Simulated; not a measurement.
All numbers below come from DFT PBE, scalar-relativistic, plane waves, PAW, and for the lanthanide a 4f-in-core norm-conserving potential. Settings: cutoff 690 eV, Γ-centred meshes spaced at most about 0.3 Å⁻¹, and about 0.25 Å⁻¹ or finer for metals (2π included), Gaussian smearing. No spin polarisation.

Each guess is relaxed in cell and atoms at zero pressure, on a coarse mesh first where it starts far from rest and then on a converged one. The steps can't lower the symmetry of the start, but it can rise. Energies are static (0 K, no zero-point motion).

Two unrelaxed guesses for Tm3F:

Guess 1.

```yaml
crystal:
  lattice:
    - [3.19032, 0.00000, 0.00000]
    - [0.00000, 4.46032, 0.00000]
    - [0.00000, 0.00000, 6.25202]
  atoms:
    - { symbol: Tm, position: [0.00000, 0.00000, 0.50000] }
    - { symbol: Tm, position: [0.50000, 0.50000, 0.75392] }
    - { symbol: Tm, position: [0.50000, 0.50000, 0.24608] }
    - { symbol: F, position: [0.00000, 0.00000, 0.00000] }
```

Guess 2.

```yaml
crystal:
  lattice:
    - [4.32951, 0.00000, 0.00000]
    - [0.00000, 4.32951, 0.00000]
    - [0.00000, 0.00000, 4.20250]
  atoms:
    - { symbol: Tm, position: [0.50000, 0.50000, 0.00000] }
    - { symbol: Tm, position: [0.50000, 0.00000, 0.50000] }
    - { symbol: Tm, position: [0.00000, 0.50000, 0.50000] }
    - { symbol: F, position: [0.00000, 0.00000, 0.00000] }
```

Question: Which guess leads to the lower structure, and by how much?

Answer: Guess 1 ends lower, by 0.37 eV/atom. Guess 1: Pmmm at 22.2 Å³/atom → P4/mmm at 23.7 Å³/atom; Guess 2: P4/mmm at 19.7 Å³/atom → P4/mmm at 25.4 Å³/atom. Counting Tm atoms around F (those within 1.25 times the shortest such distance or 1.15 times the sum of covalent radii; a plus sign parts nearer from farther groups; the shortest distance is added where it is long for a bond), the end of guess 1 has F 8 from 3.0 Å and the end of guess 2 has F 8+4 from 3.2 Å. End of guess 1. Conventional cell: a = 3.311 Å, c = 8.662 Å. Tm on a site of symmetry 4/mmm is surrounded by 12 Tm at 3.31–3.41 Å; Tm on a site of symmetry 4mm has 4 F at 2.99 Å, 8 Tm at 3.31–3.41 Å and 1 Tm at 3.71 Å; around F lie 8 Tm at 2.99 Å and 4 F at 3.31 Å. End of guess 2. Conventional cell: a = 5.480 Å, c = 3.385 Å. Around Tm on a site of symmetry 4/mmm lie 10 Tm at 3.22–3.38 Å and 4 F at 3.88 Å; Tm on a site of symmetry mmm has 4 F at 3.22 Å, 6 Tm at 3.22–3.38 Å and 4 Tm at 3.88 Å; F has 8 Tm at 3.22 Å, 2 F at 3.38 Å and 4 Tm at 3.88 Å.

Shaken at random and relaxed again, the end of guess 1 falls into a cell with space group Amm2 (No. 38), 0.35 eV/atom lower and the lowest form computed, so it is a saddle point or a shallow minimum. Shaken at random and relaxed again, the end of guess 2 falls into a cell with space group Amm2 (No. 38), 0.68 eV/atom lower, so it is a saddle point or a shallow minimum. Some structure types and database cells were kept out of the candidates from the start, so a known form may be missing.

The lanthanide is trivalent by construction, without f bands, f moments or other valences.
